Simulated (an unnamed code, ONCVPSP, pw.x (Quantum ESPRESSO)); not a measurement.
Pt: does the ONCV potential hold in the solid?

| Item | Value |
| --- | --- |
| Element | Pt (Z = 78) |
| Generator | ONCVPSP 4.0.1.1 (patched build) |
| Type | optimised norm-conserving Vanderbilt (ONCV) |
| Functional | PBE |
| Relativity | scalar-relativistic |
| Frozen core | [Kr] 4d10 4f14 |
| Valence charge | 18 |
| Reference configuration | 5s2 5p6 5d9 6s1 |
| Partial waves | 5s+6s: rc 1.70 bohr, ncon 5, nbas 9, qcut 8.5 1/bohr, 2 projectors; 5p: rc 2.10 bohr, ncon 3, nbas 8, qcut 6.2 1/bohr, 3 projectors, debl 2.2 Ha; 5d: rc 2.30 bohr, ncon 5, nbas 10, qcut 6.8 1/bohr, 2 projectors, debl 0.5 Ha |
| Local potential | polynomial inside 1.40 bohr (lpopt 4, dvloc0 4 Ha) |
| Core correction | Teter function, fcfact 3.25, rcfact 1.4 |

Atomic tests: cutoffs needed: 26 Ha and 30 Ha (the cutoffs (Ha) at which the residual kinetic energy of the hardest occupied pseudo-wave falls to 1 and 0.1 mHa per electron); ghost test: no bound ghost flagged; no localised positive-energy state flagged; largest excitation error: -6.2 meV (all-electron minus pseudo) for 5s2 5p6 5d8 6s0, out of 4 test configurations.

Crystal test: sc Pt in pw.x 7.5, no spin, 12³ k-points, Fermi–Dirac smearing 0.01 Ry, cutoffs 70/280 Ry. The reference is all-electron LAPW (unnamed code) with the same functional, mesh and smearing; V0 and B0 come from Birch–Murnaghan fits to the pressures at five volumes. Errors are pseudo minus all-electron; Δ is the rms difference of the E(V) curves that follow from these fits, minima aligned, over ±6 % about the mean V0. Mesh and smearing are coarse, so the numbers serve the comparison and aren't converged zero-temperature values; the lattice is a test structure that the element need not adopt.

All-electron: a0 = 2.626 Å (V0 = 18.11 Å³/atom), B0 = 184.3 GPa.

Q: How far does the potential miss the all-electron equation of state?

A: mean pressure error (GPa): -0.62; a0 (Å): 2.623; a0 error (%): -0.11; B0 error (%): +0.9; Δ (meV/atom): 2.5.

```csv
V (Å³/atom),P all-electron (GPa),P pseudo (GPa)
17.283,9.80,9.09
17.738,4.08,3.41
18.193,-0.80,-1.42
18.648,-4.96,-5.54
19.103,-8.49,-9.03
```

Q: At the middle volume, how do free energy and pressure move when the wave cutoff is lowered (ecutrho kept at four times it)?

A:

| cutoff (Ry) | shift of F (meV/atom) | shift of P (GPa) |
| --- | --- | --- |
| 32 | +3645.8 | -111.58 |
| 42 | +653.8 | -29.21 |
| 56 | +30.9 | -2.61 |

Input at the middle volume:

```
&control
  calculation='scf', prefix='x', pseudo_dir='./', outdir='./tmp', tstress=.true., disk_io='none'
/
&system
  ibrav=0, nat=1, ntyp=1, ecutwfc=70, ecutrho=280, nbnd=17,
  occupations='smearing', smearing='fd', degauss=0.01
/
&electrons
  conv_thr=1e-09, mixing_beta=0.4, electron_maxstep=70
/
ATOMIC_SPECIES
Pt 1.0 Pt.UPF
CELL_PARAMETERS angstrom
  2.63007484 0.00000000 0.00000000
  0.00000000 2.63007484 0.00000000
  0.00000000 0.00000000 2.63007484
ATOMIC_POSITIONS crystal
Pt 0.0000 0.0000 0.0000
K_POINTS automatic
12 12 12 0 0 0
```

```bash
pw.x < Pt.scf.in > Pt.scf.out
```

Lines of the output:

```
Message from routine setup:
     using ibrav=0 with symmetry is DISCOURAGED, use correct ibrav instead
     lattice parameter (alat)  =       4.9701  a.u.
     unit-cell volume          =     122.7724 (a.u.)^3
     number of electrons       =        18.00
     number of Kohn-Sham states=           17
     kinetic-energy cutoff     =      70.0000  Ry
     charge density cutoff     =     280.0000  Ry
     scf convergence threshold =      1.0E-09
     Exchange-correlation= PBE
     number of k points=    84  Fermi-Dirac smearing, width (Ry)=  0.0100
     iteration #  1     ecut=    70.00 Ry     beta= 0.40
     total energy              =    -252.82074260 Ry
     estimated scf accuracy    <       0.07653021 Ry
     iteration #  2     ecut=    70.00 Ry     beta= 0.40
     total energy              =    -252.83391942 Ry
     estimated scf accuracy    <       0.00177868 Ry
     iteration #  3     ecut=    70.00 Ry     beta= 0.40
     total energy              =    -252.83392368 Ry
     estimated scf accuracy    <       0.00060342 Ry
     iteration #  4     ecut=    70.00 Ry     beta= 0.40
     total energy              =    -252.83396131 Ry
     estimated scf accuracy    <       0.00001039 Ry
     iteration #  5     ecut=    70.00 Ry     beta= 0.40
     total energy              =    -252.83396206 Ry
     estimated scf accuracy    <       0.00000262 Ry
     iteration #  6     ecut=    70.00 Ry     beta= 0.40
     total energy              =    -252.83396237 Ry
     estimated scf accuracy    <       0.00000015 Ry
     iteration #  7     ecut=    70.00 Ry     beta= 0.40
     total energy              =    -252.83396239 Ry
     estimated scf accuracy    <       0.00000001 Ry
     iteration #  8     ecut=    70.00 Ry     beta= 0.40
     the Fermi energy is    18.2771 ev
!    total energy              =    -252.83396239 Ry
     estimated scf accuracy    <          1.6E-10 Ry
     smearing contrib. (-TS)   =      -0.00599065 Ry
     The total energy is F=E-TS. E is the sum of the following terms:
     one-electron contribution =     -76.87598118 Ry
     hartree contribution      =      47.22441047 Ry
     xc contribution           =     -38.21423241 Ry
     ewald contribution        =    -184.96216861 Ry
     convergence has been achieved in   8 iterations
          total   stress  (Ry/bohr**3)                   (kbar)     P=      -14.24
     Message from routine punch:
     Nothing written, as per user request (disk_io='none')
```

The run at the middle volume (84 k-points, 8 iterations) took about 34 s on one core of a shared host (Neoverse-N1, 64 threads, 124 GiB, load 54).
